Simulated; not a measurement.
**Notes on Sc₃GeB**

```
CELL_PARAMETERS angstrom
4.43088 -0.08886 0.02377
-0.08886 4.31570 -0.08905
0.02377 -0.08905 4.39392
ATOMIC_POSITIONS crystal
Sc 0.99123 0.47833 0.47420
Sc 0.51522 0.00882 0.48514
Sc 0.47707 0.50447 0.03782
Ge 0.00729 0.96544 0.98715
B 0.50513 0.52233 0.50553
```

Single point with r2SCAN, no spin polarisation. Cutoff 500 eV, PAW datasets, 4×4×4 Γ-centred k mesh, tetrahedron filling.

**Question.** Which orbitals make up the band edges?

**Answer.** Within 0.7 eV of the edges, the states project mainly on Sc d (57 %) and B p (31 %) below the gap and on Sc d (86 %) above it.

**Question.** What is the band gap?

**Answer.** The gap is 0.14 eV, indirect (the least direct gap found is 0.20 eV). A semilocal functional usually gives too small a gap.

**Question.** What does the stress say?

**Answer.** The pressure is 15.3 GPa (compression positive), so with the atoms held at these fractions the cell would first expand; the forces are large, so a full relaxation may end otherwise. The principal stresses 10.5, 14.5, 20.9 GPa differ, so its shape would change too.

**Question.** Where is the largest force?

**Answer.** The largest is on Sc3: 3.62 eV/Å, components (0.23, -0.06, -3.61). It makes 173° with the line to a nearest neighbour, B5 at 2.06 Å, pointing away from it.

Origin: a known structure type with other elements, at an estimated volume, so it need not be a known compound. Caveats: empty levels are not fully converged; atoms or cell far from equilibrium; forces and stress under tetrahedra may miss the slope of the energy.

The run behind this (5 atoms in its input) took 11 s on one thread (processor not recorded). The program was a development build.
